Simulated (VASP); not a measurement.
## InGaP2 (ordered alloy on zincblende lattice): one PBE single-point calculation in two programs

```cif
data_structure
_symmetry_space_group_name_H-M 'P 1'
_symmetry_Int_Tables_number 1
_cell_length_a 6.9810
_cell_length_b 6.9810
_cell_length_c 6.9810
_cell_angle_alpha 33.423
_cell_angle_beta 33.423
_cell_angle_gamma 33.423
_cell_volume 91.92
loop_
_atom_site_label
_atom_site_type_symbol
_atom_site_fract_x
_atom_site_fract_y
_atom_site_fract_z
_atom_site_occupancy
Ga1 Ga 0.99978 0.99978 0.99978 1
In1 In 0.49942 0.49942 0.49942 1
P1 P 0.37012 0.37012 0.37012 1
P2 P 0.88068 0.88068 0.88068 1
```

Datasets and cutoffs are each program's own. VASP's cell holds 36 valence electrons and the unnamed code's 36. The unnamed code's stress includes a Pulay correction; VASP's doesn't. The unnamed code solved a whole band path, VASP its corner points and band edges.

Cutoffs: 520 eV in VASP, 420 eV in the unnamed code. k meshes: 8×8×8 and 8×8×8.

|  | VASP | unnamed code |
| --- | --- | --- |
| gap between bands v and c | 0.68 eV | 0.68 eV |
| least direct gap | 0.68 eV | 0.68 eV |
| pressure | 2.0 GPa | 2.0 GPa |
| largest force | 0.05 eV/Å | 0.05 eV/Å |

Band v is the last that the valence electrons fill when counted band by band, and c is the next. Levels in eV from the top of v, the unnamed code:

```json
{"point": "Γ", "v−1": "0.00", "v": "0.00", "c": "0.68", "c+1": "1.70"}
{"point": "L", "v−1": "-2.21", "v": "-1.64", "c": "1.98", "c+1": "2.87"}
{"point": "B1", "v−1": "-2.16", "v": "-1.92", "c": "2.57", "c+1": "2.69"}
{"point": "B", "v−1": "-2.16", "v": "-1.92", "c": "2.57", "c+1": "2.69"}
{"point": "Z", "v−1": "-0.38", "v": "-0.38", "c": "1.21", "c+1": "2.43"}
{"point": "X", "v−1": "-2.27", "v": "-1.91", "c": "2.35", "c+1": "3.51"}
{"point": "Q", "v−1": "-2.27", "v": "-1.91", "c": "2.35", "c+1": "3.51"}
{"point": "F", "v−1": "-1.16", "v": "-1.03", "c": "1.27", "c+1": "1.67"}
```

VASP:

```csv
point,v−1,v,c,c+1
Γ,0.00,0.00,0.68,1.70
L,-2.21,-1.64,1.98,2.87
B1,-2.16,-1.93,2.57,2.69
B,-2.16,-1.93,2.57,2.69
Z,-0.38,-0.38,1.21,2.43
X,-2.27,-1.91,2.34,3.51
Q,-2.27,-1.91,2.34,3.51
F,-1.16,-1.03,1.26,1.66
```

Forces (eV/Å), VASP:

| atom | Fx | Fy | Fz |
| --- | --- | --- | --- |
| Ga | 0.000 | 0.000 | 0.045 |
| In | 0.000 | 0.000 | -0.031 |
| P | 0.000 | 0.000 | 0.008 |
| P | 0.000 | 0.000 | -0.022 |

unnamed code:

```json
{"atom": "Ga", "Fx": "0.000", "Fy": "0.000", "Fz": "0.050"}
{"atom": "In", "Fx": "0.000", "Fy": "0.000", "Fz": "-0.035"}
{"atom": "P", "Fx": "0.000", "Fy": "0.000", "Fz": "0.003"}
{"atom": "P", "Fx": "0.000", "Fy": "0.000", "Fz": "-0.018"}
```

Timing: the PBE single point behind this (4 atoms in its input) took 4.2 min on one MPI rank of Intel Xeon 6975P-C. The command was `mpirun -np 1 vasp_std`. The host was shared with other jobs, which can slow a run.
